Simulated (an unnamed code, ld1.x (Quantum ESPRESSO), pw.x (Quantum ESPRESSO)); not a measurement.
# Equation-of-state test of one TM potential (magnesium)

```
Element                 : Mg (Z = 12)
Generator               : ld1.x (Quantum ESPRESSO) 7.5
Type                    : norm-conserving Troullier–Martins (Kleinman–Bylander form)
Functional              : PBE
Relativity              : scalar-relativistic
Frozen core             : [Ne]
Valence charge          : 2
Reference configuration : 3s2 3p0
Partial waves           : 3p (bound, empty): rc 3.70 bohr; 3d channel at 0.05 Ry: rc 3.82 bohr; 3s (bound): rc 3.62 bohr
Local potential         : the s channel
Core correction         : none
```

Atomic tests: cutoffs needed: 6 Ry and 6 Ry (the cutoffs (Ry, on a coarse ladder) from which the occupation-weighted sum of valence levels, in a spherical-Bessel basis at the reference potential, stays within 10 and 1 mRy of its value at 400 Ry); ghost test: no extra level below or beside the all-electron valence levels (p, d, s, f tested) (spherical-Bessel basis up to 400 Ry, 20 bohr box); largest excitation error: +75 meV (all-electron minus pseudo) for 3s0 3p1, out of 5 test configurations.

Crystal test: fcc Mg in pw.x 7.5, no spin, 13³ k-points, Fermi–Dirac smearing 0.01 Ry, cutoffs 35/140 Ry. The reference is all-electron LAPW (unnamed code) with the same functional, mesh and smearing; V0 and B0 come from Birch–Murnaghan fits to the pressures at five volumes. Errors are pseudo minus all-electron; Δ is the rms difference of the E(V) curves that follow from these fits, minima aligned, over ±6 % about the mean V0. Mesh and smearing are coarse, so the numbers serve the comparison and aren't converged zero-temperature values; the lattice is a test structure that the element need not adopt.

```csv
V (Å³/atom),P all-electron (GPa),P pseudo (GPa)
22.038,1.91,0.34
22.618,0.86,-0.63
23.198,-0.07,-1.48
23.778,-0.88,-2.23
24.358,-1.60,-2.88
```

All-electron: a0 = 4.524 Å (V0 = 23.15 Å³/atom), B0 = 35.0 GPa.

Pseudopotential: mean pressure error (GPa): -1.42; a0 (Å): 4.464; a0 error (%): -1.35; B0 error (%): +8.8; Δ (meV/atom): 7.3. The largest radius (3.82 bohr) exceeds half the bond length (3.02 bohr), so the spheres overlap, which is one possible source of error among others. This is a poor potential for the solid.

Q: At the middle volume, how do free energy and pressure move when the wave cutoff is lowered (ecutrho kept at four times it)?

A:

```
cutoff (Ry)  shift of F (meV/atom)  shift of P (GPa)
         16                   +0.2             -0.01
         21                   +0.1             -0.00
         28                   +0.0             +0.00
```

Input at the middle volume:

```
&control
  calculation='scf', prefix='x', pseudo_dir='./', outdir='./tmp', tstress=.true., disk_io='none'
/
&system
  ibrav=0, nat=1, ntyp=1, ecutwfc=35, ecutrho=140, nbnd=8,
  occupations='smearing', smearing='fd', degauss=0.01
/
&electrons
  conv_thr=1e-09, mixing_beta=0.4, electron_maxstep=70
/
ATOMIC_SPECIES
Mg 1.0 Mg.UPF
CELL_PARAMETERS angstrom
  0.00000000 2.26363734 2.26363734
  2.26363734 0.00000000 2.26363734
  2.26363734 2.26363734 0.00000000
ATOMIC_POSITIONS crystal
Mg 0.0000 0.0000 0.0000
K_POINTS automatic
13 13 13 0 0 0
```

```bash
pw.x < Mg.scf.in > Mg.scf.out
```

Lines of the output:

```
Message from routine setup:
     using ibrav=0 with symmetry is DISCOURAGED, use correct ibrav instead
     lattice parameter (alat)  =       6.0495  a.u.
     unit-cell volume          =     156.5479 (a.u.)^3
     number of electrons       =         2.00
     number of Kohn-Sham states=            8
     kinetic-energy cutoff     =      35.0000  Ry
     charge density cutoff     =     140.0000  Ry
     scf convergence threshold =      1.0E-09
     Exchange-correlation= PBE
     number of k points=    84  Fermi-Dirac smearing, width (Ry)=  0.0100
     iteration #  1     ecut=    35.00 Ry     beta= 0.40
     total energy              =      -1.78097464 Ry
     estimated scf accuracy    <       0.00651991 Ry
     iteration #  2     ecut=    35.00 Ry     beta= 0.40
     total energy              =      -1.78106773 Ry
     estimated scf accuracy    <       0.00230382 Ry
     iteration #  3     ecut=    35.00 Ry     beta= 0.40
     total energy              =      -1.78107833 Ry
     estimated scf accuracy    <       0.00000235 Ry
     iteration #  4     ecut=    35.00 Ry     beta= 0.40
     total energy              =      -1.78107893 Ry
     estimated scf accuracy    <       0.00000133 Ry
     iteration #  5     ecut=    35.00 Ry     beta= 0.40
     total energy              =      -1.78107896 Ry
     estimated scf accuracy    <          1.2E-09 Ry
     iteration #  6     ecut=    35.00 Ry     beta= 0.40
     the Fermi energy is     3.4904 ev
!    total energy              =      -1.78107896 Ry
     estimated scf accuracy    <          2.7E-10 Ry
     smearing contrib. (-TS)   =      -0.00201457 Ry
     The total energy is F=E-TS. E is the sum of the following terms:
     one-electron contribution =       1.21268867 Ry
     hartree contribution      =       0.00324349 Ry
     xc contribution           =      -0.85136290 Ry
     ewald contribution        =      -2.14363365 Ry
     convergence has been achieved in   6 iterations
          total   stress  (Ry/bohr**3)                   (kbar)     P=      -14.84
     Message from routine punch:
     Nothing written, as per user request (disk_io='none')
```

The run at the middle volume (84 k-points, 6 iterations) took about 4.2 s on one core of a shared host (Neoverse-V1, 32 threads, 247 GiB, load 22).
